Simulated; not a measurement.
**From a trial cell to the properties of wurtzite-structured GdTe**

Method: PBE+U (U_eff = 6 eV on Gd 4f), scalar-relativistic; collinear spin; PAW, 420 eV, 8×8×4 k-mesh, Gaussian smearing of 0.05 eV. The datasets are the program's generated set soft_2.

This is a trial structure: such lanthanide and actinide compounds mostly take the rock-salt structure.

Starting cell:

```yaml
crystal:
  lattice:
    - [4.76617, 0.00000, 0.00000]
    - [-2.38309, 4.12763, 0.00000]
    - [0.00000, 0.00000, 7.80589]
  atoms:
    - { symbol: Gd, position: [0.66667, 0.33333, 0.00000] }
    - { symbol: Gd, position: [0.33333, 0.66667, 0.50000] }
    - { symbol: Te, position: [0.66667, 0.33333, 0.62520] }
    - { symbol: Te, position: [0.33333, 0.66667, 0.12520] }
```

Moments typed, the run going on from the state of an earlier one (μB, in the order of the atoms): 7.0, 7.0, 0.0, 0.0.

The first steps of the search for zero pressure:

| run | level | k-mesh | kind | V (Å³/atom) | P (GPa) | gap on the mesh (eV) | largest moment (μB) |
| --- | --- | --- | --- | --- | --- | --- | --- |
| 1 | PBE+U | 6×6×4 | fixed cell | 38.39 | 4.8 | metal | 7.33 |
| 2 | PBE+U | 6×6×4 | shape and atoms relaxed, volume fixed | 38.39 | 0.3 | 0.29 | 7.34 |

(1) At which volume does PBE+U reach zero pressure?

Answer:

(1) 39.00 Å³/atom, about 1.6 % over the start.

The steps that followed:

| run | level | k-mesh | kind | V (Å³/atom) | P (GPa) | E − E(final) (meV/atom) | gap on the mesh (eV) | largest moment (μB) |
| --- | --- | --- | --- | --- | --- | --- | --- | --- |
| 3 | PBE+U | 6×6×4 | shape and atoms relaxed, volume fixed | 38.54 | 0.3 | – | 0.27 | 7.35 |
| 4 | PBE+U | 6×6×4 | shape and atoms relaxed, volume fixed | 40.47 | -1.0 | – | 0.13 | 7.36 |
| 5 | PBE+U | 6×6×4 | shape and atoms relaxed, volume fixed | 38.94 | 0.0 | – | 0.25 | 7.35 |
| 6 | PBE+U | 8×8×4 | shape and atoms relaxed, volume fixed | 38.94 | 0.1 | 0.0 | 0.15 | 7.35 |
| 7 | PBE+U | 8×8×4 | shape and atoms relaxed, volume fixed | 39.10 | -0.1 | 0.0 | 0.15 | 7.35 |
| 8 | PBE+U | 8×8×4 | shape and atoms relaxed, volume fixed | 39.00 | 0.0 | 0.0 | 0.15 | 7.35 |

The cell is relaxed to zero pressure at this level.

The final structure (symmetry read at 0.01 Å). The structure is hexagonal, space group P6_3mc (No. 186). Conventional cell: a = 4.356 Å, b = 4.356 Å, c = 9.493 Å, α = 90.00°, β = 90.00°, γ = 120.00°. Gd (site symmetry 3m) is surrounded by 4 Te at 3.02 to 3.05 Å. Around Te (site symmetry 3m) lie 4 Gd at 3.02 to 3.05 Å. (Neighbours are counted to 15 % beyond the shortest distance.)

- Of 4 converged starts of the open shells, 4 reached the lowest state found.
- Among 4 magnetic starts the lowest energy, to 0.5 meV/atom, came from: ferromagnetic. The next state (antiferromagnetic, doubled cell, propagation vector (0, 0, 1/2)) lies 27.6 meV/atom higher.
- At the final geometry the gap, band path included, is zero (metallic) and the site spin moments are Gd 7.35; Te -0.05 μB.
- The equation of state gives B0 = 26 GPa.
- The runs in the table took roughly 19 core-minutes.

Spin–orbit coupling, which matters for such heavy elements, is left out. The run wasn't fully tested for a lower electronic state. Site moments are of spin, integrated over atomic spheres.

For this crystal the k-mesh misses a band edge: under PBE+U at the relaxed cell a band path gives a gap of zero (metallic) where the mesh alone gives 0.15 eV, so gaps on the mesh are upper bounds.
